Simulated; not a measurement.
**Stability checks on a candidate for Mo₃WSe₈**

It was reached by relaxing an invented guess, and it needn't be the stable form of this composition.

Theory: DFT PBE, scalar-relativistic, plane waves, PAW. Plane waves to 420 eV, a 12×12×1 mesh through Γ for the 12-atom cell and 0.02 eV Gaussian smearing; no spin polarisation.

```
Mo W Se
1.0
     3.32053    0.00000    0.00000
    -1.66026    2.87566    0.00000
     0.00000    0.00000   31.44059
Mo W Se
3 1 8
Direct
  0.00000 0.00000 0.50000
  0.00000 0.00000 0.25049
  0.00000 0.00000 0.74951
  0.00000 0.00000 0.00000
  0.33333 0.66667 0.05337
  0.33333 0.66667 0.55308
  0.66667 0.33333 0.19742
  0.66667 0.33333 0.69643
  0.66667 0.33333 0.30357
  0.66667 0.33333 0.80258
  0.33333 0.66667 0.94663
  0.33333 0.66667 0.44692
```

The zero of energy is the elements' standard structures at the same level; no fitted shifts are applied.

Question: These tests were run: energy against the elements; phonons at Γ. What do they show?

Answer:

```tsv
test	result
energy against the elements	−0.652 eV/atom
phonons at Γ	lowest optical mode ≈0 cm⁻¹
```

It fails none of these tests outright. Whether a mixture of other phases lies lower isn't tested here. Phonons away from Γ weren't computed. Undecided within the accuracy: phonons at Γ.

Weakly bound directions are ill-defined at this level, which has no dispersion term. Spin–orbit coupling, which can matter for W, is left out. The reference form of Se is held partly by dispersion forces, which this level lacks. The run for the phonons used a 12×12×1 k mesh.

Wall-clock times, where recorded: PBE single point (12 atoms), 37 s; PBE cell relaxation (2 runs, 12 atoms), 2.8 to 4.8 min each; PBE phonon run, 33 min. They ran on 4 threads of Intel Xeon at 2.5 GHz (Skylake/Cascade Lake). Launch command: `dft run input.yaml --threads 4 --pin off --max-ram 8192MiB --backend cpu --events-out ev --progress --plain --runs-dir out`. The times give a sense of scale, and aren't a controlled comparison. The hosts were shared, and the program was a development build.
